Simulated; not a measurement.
**Mo-97 nuclear quadrupole resonance in Mo3S4 at a changed volume**

Cell: a structure deposited in the COD, relaxed with PBE at fixed cell and then changed (volume scaled by 1.04, ions relaxed).

Space group R-3:H (No. 148); a = 9.3211, c = 11.0232 Å, γ = 120.00°.

```csv
site,Wyckoff,site symmetry,x,y,z
Mo,18f,1,0.8246,0.8390,0.3904
S7,6c,3.,0.0000,0.0000,0.2231
S9,18f,1,0.9734,0.6872,0.4179
```

One atom of each set is listed; the run and its k-mesh use a cell of 14 atoms with edges of 6.52, 6.52, 6.52 Å.

Computed with an electronic-structure code: DFT, PBE, plane waves and PAW, scalar-relativistic, 420 eV cutoff, Γ-centred 6×6×6 k-points, Fermi–Dirac smearing 0.05 eV.

Mo-97: I = 5/2, Q = 255.0 mb (year-2017 value). Static lattice, zero field.

(1) At which frequencies do the Mo-97 NQR lines lie?

(2) And for 95Mo (I = 5/2, Q = -22.00 mb) on Mo?

Results:

(1) For I = 5/2 and η = 0 the lines are 3|C_Q|/20 and twice that; η pulls their ratio below 2. At large η the states mix, and weaker lines appear at sums of the main ones; lines under 5 % of the strongest are left out.

```tsv
site	atoms	V_zz (10²¹ V/m²)	C_Q (MHz)	η	line frequencies (MHz)
Mo	6	-2.31	-14.2	0.76	3.18, 3.92, 7.10
```

(2) C_Q scales with Q to 1.23 MHz, with lines at 0.275, 0.338, 0.613 MHz.

With no gap above 0.1 eV, as in a metal, the gradients can converge slowly in k. Without spin–orbit coupling (the program notes it for Mo) the gradients can shift by some per cent, and by up to a factor of two, as the program warns.

Cost: the run behind this (14 atoms in its input) took 58 s on 4 threads of Intel Xeon Platinum 8259CL (Skylake/Cascade Lake), with a peak memory of 1.3 GiB. Launch command: `dft run input.yaml --threads 4 --pin off --max-ram 8192MiB --backend cpu --events-out ev --progress --plain --runs-dir out`. The host was shared with other jobs. The program was a development build.
